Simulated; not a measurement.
# CdI2-type AuSb₂

The computed numbers are results of PBE, scalar-relativistic (no spin polarisation) in a plane-wave PAW code at 420 eV, 10×10×8 k-mesh, Gaussian smearing of 0.05 eV. The datasets are the program's generated set soft_2.

```cif
data_structure
_symmetry_space_group_name_H-M 'P 1'
_symmetry_Int_Tables_number 1
_cell_length_a 4.1884
_cell_length_b 4.1884
_cell_length_c 5.0523
_cell_angle_alpha 90.000
_cell_angle_beta 90.000
_cell_angle_gamma 120.000
_cell_volume 76.76
loop_
_atom_site_label
_atom_site_type_symbol
_atom_site_fract_x
_atom_site_fract_y
_atom_site_fract_z
_atom_site_occupancy
Au1 Au 0.00000 0.00000 0.00000 1
Sb1 Sb 0.33333 0.66667 0.28731 1
Sb2 Sb 0.66667 0.33333 0.71269 1
```

This is a trial structure; measured cells of the compound in the Crystallography Open Database are in space groups Pa-3, Fm-3m.

The geometry was relaxed with PBE and stays fixed; the gap of the first row includes a band path, the others are on their meshes. A negative pressure means that the level wants a smaller cell.

```json
{"level": "PBE", "k-mesh": "10×10×8", "gap (eV)": "metal", "P (GPa)": "0.0", "rough cost (core-min)": "–"}
{"level": "HSE06", "k-mesh": "6×6×4", "gap (eV)": "metal", "P (GPa)": "-2.9", "rough cost (core-min)": "1.6"}
{"level": "PBEsol", "k-mesh": "10×10×8", "gap (eV)": "metal", "P (GPa)": "-3.9", "rough cost (core-min)": "0.19"}
{"level": "LDA", "k-mesh": "10×10×8", "gap (eV)": "metal", "P (GPa)": "-5.7", "rough cost (core-min)": "0.19"}
{"level": "PBE with spin–orbit coupling", "k-mesh": "10×10×8", "gap (eV)": "metal", "P (GPa)": "-0.4", "rough cost (core-min)": "1.9"}
```

**Question.** Give the gap and the pressure for r²SCAN (10×10×8, 500 eV).

**Answer.** Gap zero (metallic), pressure -2.0 GPa; cost of the order of 30 core-seconds.

**Reading the ladder.**

The pressures rise from LDA over PBEsol to PBE. The gradient terms favour an uneven density and so weaken the binding; PBEsol's are smaller than PBE's, and LDA has none.

The cell is a metal with an odd number of electrons, and spin polarisation wasn't tried.

The hybrid's mesh is coarser. The hybrid's pressure is less tightly converged. Pressures are a third of the stress tensor's trace; costs are rough, on shared cores (Arm Neoverse V2).
